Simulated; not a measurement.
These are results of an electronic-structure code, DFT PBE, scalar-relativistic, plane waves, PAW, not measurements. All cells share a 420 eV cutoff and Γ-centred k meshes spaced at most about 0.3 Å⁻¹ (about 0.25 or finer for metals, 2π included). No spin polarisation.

These are static total energies at zero pressure.

Two relaxed structures of CaAlBrCl3:

A.

```yaml
crystal:
  lattice:
    - [6.22280, -2.31122, 0.00000]
    - [6.22280, 2.31122, 0.00000]
    - [-1.30022, 0.00000, 6.31263]
  atoms:
    - { symbol: Ca, position: [0.03477, 0.03477, 0.88058] }
    - { symbol: Al, position: [0.35689, 0.35689, 0.35679] }
    - { symbol: Br, position: [0.63505, 0.63505, 0.74994] }
    - { symbol: Cl, position: [0.40966, 0.40966, 0.03014] }
    - { symbol: Cl, position: [0.17179, 0.17179, 0.26833] }
    - { symbol: Cl, position: [0.89185, 0.89185, 0.46422] }
```

B.

```yaml
crystal:
  lattice:
    - [-2.78928, 2.78928, 5.22322]
    - [2.78928, -2.78928, 5.22322]
    - [2.78928, 2.78928, -5.22322]
  atoms:
    - { symbol: Ca, position: [0.00615, 0.00615, 0.00000] }
    - { symbol: Al, position: [0.52589, 0.52589, 0.00000] }
    - { symbol: Br, position: [0.28219, 0.28219, 0.00000] }
    - { symbol: Cl, position: [0.02147, 0.52146, 0.50000] }
    - { symbol: Cl, position: [0.52146, 0.02147, 0.50000] }
    - { symbol: Cl, position: [0.74786, 0.74786, 0.00000] }
```

Problem. Which form is favoured at zero pressure, and by what margin per atom?

Solution. A is lower, by 101 meV/atom. A has space group Cm (No. 8), 30.3 Å³/atom and no gap on its mesh; B has space group I4mm (No. 107), 27.1 Å³/atom and no gap. Counting Br or Cl atoms around Al and Ca (for each partner element, those within 1.25 times its shortest distance or 1.15 times the sum of covalent radii, where it is the nearest in units of that sum or under 1.3; a plus sign parts groups by distance over the sum of covalent radii), A has Ca 6, Al 4 and B has Ca 6, Al 2+4. The lower one is the more open, so pressure narrows the difference. In A, around Ca lie 1 Cl at 2.73 Å, 2 Br at 2.83 Å and 3 Cl at 2.91–3.05 Å; around Al lie 4 Cl at 2.26–2.43 Å; around Br lie 2 Ca at 2.83 Å; Cl on its first site has 1 Al at 2.33 Å and 2 Ca at 3.05 Å; 2 more sites not described. In B, Ca is surrounded by 5 Cl at 2.70–2.79 Å and 1 Br at 2.88 Å; Al has 1 Cl at 2.32 Å, 1 Br at 2.55 Å and 4 Cl at 2.79 Å; around Br lie 1 Al at 2.55 Å and 1 Ca at 2.88 Å; around Cl on a site of symmetry 2mm lie 2 Al at 2.79 Å and 2 Ca at 2.79 Å; 1 more site not described. Both come from invented guesses. The lowest form computed isn't among them: it has space group P1 (No. 1), 31.3 Å³/atom and lies 80 meV/atom below the best shown.

In Cm, I4mm an odd number of electrons in the primitive cell allows no gap without spin; a larger cell or a magnetic state could open one. A magnetic state wasn't ruled out in cells without spin, among them Cm, I4mm. Cells relaxed within their symmetry can be saddle points. Some types were kept out of the candidates beforehand, so the set may lack a known form.
